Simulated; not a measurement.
# Structures of Mg3Te: which is lowest?

Plane-wave DFT with scalar-relativistic PAW potentials, cutoff 420 eV, Γ-centred meshes chosen by cell and gap, Gaussian smearing with energies taken to zero width. Every cell was relaxed (cell and atoms) in a run of its own, within the symmetry of its start. Functional: PBE.

Relaxed structures (starts from databases or built by putting these elements on another compound's sites):
A. Pm-3m, 4 atoms in the computed cell, a = 5.806 Å; sites (symmetry × multiplicity) Mg 4/mm.m × 3, Te m-3m × 1; start: built
B. P6_3/mmc, 8 atoms in the computed cell, a = 5.254 Å, c = 9.051 Å; sites (symmetry × multiplicity) Mg -6m2 × 2 + 3m. × 4, Te -6m2 × 2; start: built

Rank them by energy. Could pressure change the order?

| structure | group | E − E(lowest) (meV/atom) | V (Å³/atom) | gap on mesh (eV) |
| --- | --- | --- | --- | --- |
| B | P6_3/mmc | 0.0 | 27.05 | 0.00 |
| A | Pm-3m | 525 | 48.93 | 0.00 |

B is lowest, 525 meV/atom under A. The lowest is also the densest of these, so pressure wouldn't bring one of the others in at first order. Other structures may lie lower than all of these, and vibrations aren't counted.

Spin-orbit coupling is left out, which matters for the bands of heavy elements.

Timing: of two timed runs behind this (PBE cell relaxation; inputs of 4 to 8 atoms), the shorter took 45 s of wall time and the longer 3.2 min, on one thread of Arm Neoverse V1. Launch command: `dft run input.yaml --threads 1 --pin off --max-ram 2560MiB --backend cpu --events-out ev --progress --plain --runs-dir out`. The hosts were shared, and the program was a development build.
